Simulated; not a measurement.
CuO:

```
CELL_PARAMETERS angstrom
0.00000 2.32725 2.32725
2.32725 0.00000 2.32725
2.32725 2.32725 0.00000
ATOMIC_POSITIONS crystal
Cu 0.00000 0.00000 0.00000
O 0.25000 0.25000 0.25000
```

Measurements of this composition are mostly on another form, of space group No. 15.

Program: an electronic-structure code. Alike in all runs: potentials or basis built-in PAW; no spin polarisation; cell as given; k mesh 10 × 10 × 10; smearing fermi-dirac 0.05 eV. Hardware: 2 threads of Arm Neoverse V1, on a shared host.

Question: Order these runs on this cell by their wall time, lowest first.
A. task single point; level PBE; cutoff (eV) 250
B. task single point; level PBE; cutoff (eV) 800
C. task band structure; level r2SCAN+U; U Cu d U = 4.5 eV; cutoff (eV) 500; points for each segment of the path 14; hubbard projectors ortho-atomic (the default); double counting fll (the default)

Answer: A (0.87 s), B (2.4 s), C (6.3 s).

Caveats: an odd number of electrons without spin polarisation forces a metal; a magnetic or distorted state may lie lower; the run has no spin polarisation; U without spin polarisation on a metal has little footing (some runs).
